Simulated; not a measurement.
Level of theory: DFT PBE, scalar-relativistic, plane waves, PAW. All cells share a 420 eV cutoff and Γ-centred k meshes spaced about 0.3 Å⁻¹ or finer (0.25 for metals, 2π included). Collinear spin where magnetic atoms keep a moment.

These are static total energies at zero pressure.

Two forms of ZnO5 were relaxed alike.

A. (ferromagnetic moments up to 0.6 μB)

```cif
data_structure
_symmetry_space_group_name_H-M 'P6/mmm'
_symmetry_Int_Tables_number 191
_cell_length_a 6.4908
_cell_length_b 6.4908
_cell_length_c 3.5827
_cell_angle_alpha 90.000
_cell_angle_beta 90.000
_cell_angle_gamma 120.000
_cell_volume 130.72
loop_
_atom_site_label
_atom_site_type_symbol
_atom_site_symmetry_multiplicity
_atom_site_Wyckoff_symbol
_atom_site_fract_x
_atom_site_fract_y
_atom_site_fract_z
_atom_site_occupancy
Zn1 Zn 1 a 0.00000 0.00000 0.00000 1
O1 O 4 h 0.33333 0.66667 0.33107 1
O2 O 1 b 0.00000 0.00000 0.50000 1
```

B. (no moments)

```cif
data_structure
_symmetry_space_group_name_H-M 'C2/m'
_symmetry_Int_Tables_number 12
_cell_length_a 4.3862
_cell_length_b 4.3863
_cell_length_c 8.9972
_cell_angle_alpha 90.000
_cell_angle_beta 97.483
_cell_angle_gamma 90.000
_cell_volume 171.62
loop_
_atom_site_label
_atom_site_type_symbol
_atom_site_symmetry_multiplicity
_atom_site_Wyckoff_symbol
_atom_site_fract_x
_atom_site_fract_y
_atom_site_fract_z
_atom_site_occupancy
Zn1 Zn 2 b 0.50000 0.00000 0.00000 1
O1 O 8 j 0.73187 0.74980 0.43212 1
O2 O 2 a 0.00000 0.00000 0.00000 1
```

Task: Which would you expect to be lower, and how large is the difference?

Result: A is lower, by 56 meV/atom. A has space group P6/mmm (No. 191), 21.8 Å³/atom and a gap of 0.57 eV on its mesh; B has space group C2/m (No. 12), 14.3 Å³/atom and no gap. Counting O atoms around Zn (those within 1.25 times the shortest such distance or 1.15 times the sum of covalent radii, 1.27 where that leaves under three), A has Zn 2 and B has Zn 4. A and B both hold O–O pairs. Their magnetic states differ too, which can make part of the margin. Both come from trial cells of a structure search, whose lowest cell (P3m1, 19.5 Å³/atom) lies 204 meV/atom below the lower of the two.

No dispersion correction is applied, so the spacing and binding between layers, chains or molecules are poorly described (P6/mmm, C2/m), and this can change margins and order among such cells. Kohn–Sham gaps at this level usually fall short of measured ones. The zero gap of C2/m may come from the functional, which often closes small gaps, or the cell may be a true semimetal. Another magnetic order may lie lower. Cells relaxed within their symmetry can be saddle points. Some candidate types were left out of the draw beforehand, so a known form may be missing.

Cost: 3 of the runs behind this (PBE cell relaxation; inputs of 6 atoms) took 19 s to 8.6 min of wall time each, on one thread of Intel Xeon Platinum 8488C (Sapphire Rapids). Launch command: `dft run input.yaml --threads 1 --pin off --max-ram 2560MiB --backend cpu --events-out ev --progress --plain --runs-dir out`. The hosts were shared, so the times are rough. The program was a development build.
